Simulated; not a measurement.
Theory: DFT PBE, scalar-relativistic, plane waves, PAW. Settings: cutoff 420 eV, Γ-centred meshes spaced at most about 0.3 Å⁻¹, and about 0.25 Å⁻¹ or finer for metals (2π included), Gaussian smearing. Spin is collinear in cells that carry moments; the others ran without spin or lost their moments.

These are static total energies at zero pressure.

**Question.** Order these relaxed structures of Na₄TiO₃ by energy, lowest first, with the energy over the lowest of them.
A.
(no moments)
```
CELL_PARAMETERS angstrom
4.12024 0.00000 0.00000
0.00000 4.12024 0.00000
0.00000 0.00000 7.52688
ATOMIC_POSITIONS crystal
Na 0.00000 0.50000 0.50000
Na 0.50000 0.00000 0.50000
Na 0.50000 0.50000 0.18550
Na 0.50000 0.50000 0.81450
Ti 0.00000 0.00000 0.00000
O 0.00000 0.50000 0.00000
O 0.50000 0.00000 0.00000
O 0.50000 0.50000 0.50000
```

B.
(parallel moments up to 0.4 μB)
```
CELL_PARAMETERS angstrom
2.75420 0.00000 0.00000
0.00000 2.75681 0.00000
0.00000 0.00000 15.50936
ATOMIC_POSITIONS crystal
Na 0.50000 0.00000 0.08032
Na 0.50000 0.50000 0.31968
Na 0.50000 0.00000 0.91968
Na 0.50000 0.50000 0.68032
Ti 0.50000 0.50000 0.50000
O 0.00000 0.00000 0.57758
O 0.00000 0.00000 0.42242
O 0.00000 0.50000 0.00000
```

**Answer.** A (0 meV/atom), B (248 meV/atom). Forms: A P4/mmm; B Pmmm. Counting O atoms around Na and Ti (those within 1.25 times the shortest such distance or 1.15 times the sum of covalent radii; a slash parts the counts of unlike sites): A has Na 2/5, Ti 4; B has Na 4, Ti 8. Both come from invented guesses.

A magnetic state wasn't ruled out in cells without spin, among them P4/mmm. The magnetic state reached may not be the lowest. Cells relaxed within their symmetry can be saddle points. Some candidate types were left out of the draw beforehand, so a known form may be missing.
